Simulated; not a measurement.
## A series in volume scale on TlF

All results are calculated. Periodic Kohn-Sham DFT of a crystal at fixed atoms, scaled to volume_scale times the given cell; pressure positive in compression, energy less spherical unpolarised free atoms, largest_vzz the field gradient of largest size among the nuclei.

The cell before it is scaled or strained (space group F-43m, No. 216):
```
TlF
1.0
      0.0000     3.0790     3.0790
      3.0790     0.0000     3.0790
      3.0790     3.0790     0.0000
Tl F
1 1
Direct
  0.00000 0.00000 0.00000
  0.25000 0.25000 0.25000
```

Settings of every row: method all-electron LAPW; functional PBE; relativity scalar; k mesh 13x13x13; filling fermi-dirac; smearing width 0.05 eV; basis error target 0.5 meV/atom; nucleus gaussian.

Atom start moment: 0 on all atoms.

Limits: no spin-orbit coupling on heavy atoms; the cell comes from a prototype or a list of computed structures and needn't be the stable phase.

```csv
row,volume scale,V (Å³/atom),pressure (GPa),energy less free atoms (eV/atom)
1,0.9405,27.453,1.551,-3.6953
2,0.97,28.314,0.725,-3.7014
3,1,29.188,?,?
4,1.03,30.065,-0.581,-3.7018
5,1.06,30.941,-1.084,-3.6972
```

Question: what pressure and energy less free atoms should row 3 give?

Worked fit of pressure. Take u = (V_r/V)^(2/3) − 1 with V_r = 29.19 Å³ an atom, which is twice the finite (Eulerian) strain; such expansions in the strain, on which the Birch-Murnaghan equation of state is built, carry the rest volume and the bulk modulus. The shown rows have u = 0.04175, 0.02052, -0.0195, -0.03809. Least squares give pressure = 0.0156 + 32.619 × u + 99.14 × u² GPa; a straight line predicts inner rows, each left out in turn, worse (root mean square 0.091 against 0.0044 GPa). The rows lie off it by 0.001, -0.002, 0.002, -0.001. The pressure vanishes at u = -0.0005, or V = 29.21 Å³ an atom, and there the bulk modulus at fixed shape and fractions is B = −V dP/dV = (2/3)(1 + u) dP/du = 21.7 GPa. The withheld row has u = 5e-05, so the fit gives 0.0156 + 32.619 × (5e-05) + 99.14 × (5e-05)² = 0.017 GPa.

The calculation gave 0.016 GPa. The fit lies 0.001 GPa (6.3 % of the value, 0.038 % of the column's range) above it, one unit of the last digit.

Worked fit of energy less free atoms. Take u = (V_r/V)^(2/3) − 1 with V_r = 29.19 Å³ an atom, which is twice the finite (Eulerian) strain; such expansions in the strain, on which the Birch-Murnaghan equation of state is built, carry the rest volume and the bulk modulus. The shown rows have u = 0.04175, 0.02052, -0.0195, -0.03809. Least squares give energy less free atoms = −3.70339 + 0.007 × u + 4.467 × u² eV/atom; a straight line predicts inner rows, each left out in turn, worse (root mean square 0.0041 against 8.1e-05 eV/atom). All shown rows lie on it to the printed digit. Its lowest point lies at u = -0.0008, or V = 29.22 Å³ an atom, and the curvature there gives the bulk modulus at fixed shape and fractions, B = (4/9)(1 + u)² E″(u)/V = 21.7 GPa. The withheld row has u = 5e-05, so the fit gives −3.70339 + 0.007 × (5e-05) + 4.467 × (5e-05)² = -3.7034 eV/atom.

The calculation gave -3.7034 eV/atom. The fit meets it to the printed digit.

Timing: 5 timed runs behind this (inputs of 2 atoms) took 47 to 58 s of wall time each (median 54 s), on one thread (processor not recorded). The program was a development build.
